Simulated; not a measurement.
Computed with DFT PBE, scalar-relativistic, plane waves, PAW. Cutoff 420 eV, Γ-centred meshes of about 0.25 Å⁻¹ or finer for metals and 0.3 Å⁻¹ for insulators (2π included), Gaussian smearing. No spin polarisation.

All energies are static (0 K, no zero-point motion).

Two forms of LaAl₃N₂ were relaxed alike.

A.

```cif
data_structure
_symmetry_space_group_name_H-M 'P3m1'
_symmetry_Int_Tables_number 156
_cell_length_a 3.1447
_cell_length_b 3.1447
_cell_length_c 10.5698
_cell_angle_alpha 90.000
_cell_angle_beta 90.000
_cell_angle_gamma 120.000
_cell_volume 90.52
loop_
_atom_site_label
_atom_site_type_symbol
_atom_site_symmetry_multiplicity
_atom_site_Wyckoff_symbol
_atom_site_fract_x
_atom_site_fract_y
_atom_site_fract_z
_atom_site_occupancy
La1 La 1 a 0.00000 0.00000 0.97726 1
Al1 Al 1 c 0.66667 0.33333 0.23829 1
Al2 Al 1 a 0.00000 0.00000 0.48127 1
Al3 Al 1 b 0.33333 0.66667 0.71241 1
N1 N 1 c 0.66667 0.33333 0.41727 1
N2 N 1 b 0.33333 0.66667 0.17350 1
```

B.

```cif
data_structure
_symmetry_space_group_name_H-M 'I4mm'
_symmetry_Int_Tables_number 107
_cell_length_a 3.9711
_cell_length_b 3.9711
_cell_length_c 12.1693
_cell_angle_alpha 90.000
_cell_angle_beta 90.000
_cell_angle_gamma 90.000
_cell_volume 191.91
loop_
_atom_site_label
_atom_site_type_symbol
_atom_site_symmetry_multiplicity
_atom_site_Wyckoff_symbol
_atom_site_fract_x
_atom_site_fract_y
_atom_site_fract_z
_atom_site_occupancy
La1 La 2 a 0.00000 0.00000 0.13071 1
Al1 Al 4 b 0.00000 0.50000 0.37931 1
Al2 Al 2 a 0.50000 0.50000 0.22598 1
N1 N 2 a 0.00000 0.00000 0.39148 1
N2 N 2 a 0.50000 0.50000 0.40833 1
```

Question: Which is lower in energy, and by how much?

Answer: A is lower, by 210 meV/atom. A has space group P3m1 (No. 156), 15.1 Å³/atom and no gap on its mesh; B has space group I4mm (No. 107), 16.0 Å³/atom and no gap. Counting N atoms around Al and La (those within 1.25 times the shortest such distance or 1.15 times the sum of covalent radii, 1.27 where that leaves under three; a plus sign parts nearer from farther groups; the shortest distance is added where it exceeds 1.18 times the sum of covalent radii; a slash parts the counts of unlike sites), A has La 3, Al 3/3 from 3.6 Å/4 and B has La 1+1, Al 1/4. The denser one is the lower, and pressure would at first widen the difference. Both come from trial cells of a structure search.

A has imaginary phonons (to 93i cm⁻¹), so it is a saddle point at this level. A kick in its own cell came back all the same. Other cells relaxed within their symmetry can be saddle points.

Wall times, where recorded: PBE cell relaxation (2 runs, 6 atoms), 35 to 61 s each on one thread; PBE phonon run, 3 min on 3 threads. They ran on AMD EPYC 9R45 (Zen 5). Launch command of the longest: `dft run input.yaml --threads 3 --pin off --max-ram 7680MiB --backend cpu --events-out ev --progress --plain --runs-dir out`. This isn't a like-for-like benchmark. The hosts were shared, and the program was a development build.
